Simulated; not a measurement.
A trial form of Mg5Te3

Level of theory: DFT PBE, scalar-relativistic, plane waves, PAW. Cutoff 420 eV, Gaussian smearing, Γ-centred meshes. Cell and atoms relax first on a coarse mesh, the cell is then made exact in the group found at 0.06 to 0.08 Å, and last on a converged mesh; the steps can't lower the symmetry of their start. No spin polarisation.

The cell of Mg5Te3 is invented: random cell by space group and Wyckoff sites (Pm-3m, No. 221). Lengths were set from tabulated atomic sizes, so they are only a guess.

```
CELL_PARAMETERS angstrom
5.75752 0.00000 0.00000
0.00000 5.75752 0.00000
0.00000 0.00000 5.75752
ATOMIC_POSITIONS crystal
Mg 0.00000 0.50000 0.50000
Mg 0.50000 0.00000 0.50000
Mg 0.50000 0.50000 0.00000
Mg 0.00000 0.00000 0.00000
Mg 0.50000 0.50000 0.50000
Te 0.50000 0.00000 0.00000
Te 0.00000 0.50000 0.00000
Te 0.00000 0.00000 0.50000
```

Energies over the elements count from the elements' standard structures at the same level, with no fitted energy shifts.

Q: What does it relax into?

A: The symmetry stays Pm-3m (No. 221). The volume per atom grows by 14.5 %, from 23.9 to 27.3 Å³. The shortest distance goes from 2.88 Å (Mg–Te and Mg–Mg) to 3.01 Å (Mg–Te and Mg–Mg). Conventional cell: a = 6.023 Å. Mg on a site of symmetry 4/mmm is surrounded by 2 Mg at 3.01 Å and 4 Te at 3.01 Å; Mg on a site of symmetry m-3m has 6 Te at 3.01 Å; Mg on a second site of symmetry m-3m is surrounded by 6 Mg at 3.01 Å; around Te lie 6 Mg at 3.01 Å.

Space group Pm-3m (No. 221). a = 6.023 Å, b = 6.023 Å, c = 6.023 Å, α = 90.00°, β = 90.00°, γ = 90.00°
```tsv
atom	site	symmetry	x	y	z
Mg	3c	4/mm.m	0.0000	0.5000	0.5000
Mg	1a	m-3m	0.0000	0.0000	0.0000
Mg	1b	m-3m	0.5000	0.5000	0.5000
Te	3d	4/mm.m	0.5000	0.0000	0.0000
```

Q: Give its energy and gap.

A: The energy over the elements is −0.37 eV/atom and the gap on the 6×6×6 mesh of the 8-atom cell is 0 eV (a metal).

The last run used Gaussian smearing of 0.10 eV. Spin–orbit coupling, which can matter for Te, is left out. The reference form of Te is held partly by dispersion forces, which this level lacks. A structure relaxed within its symmetry needn't be a true minimum. Another cell of the same search, in R3m, lies 16 meV/atom lower, so this cell isn't the stable form at this level.

Time and hardware: 3 of the runs behind this (PBE cell relaxation; inputs of 8 atoms) took 12 s to 4.5 min of wall time each, on one thread of Intel Xeon Platinum 8259CL (Skylake/Cascade Lake). Launch command: `dft run input.yaml --threads 1 --pin off --max-ram 2560MiB --backend cpu --events-out ev --progress --plain --runs-dir out`. The hosts were shared, and the program was a development build.
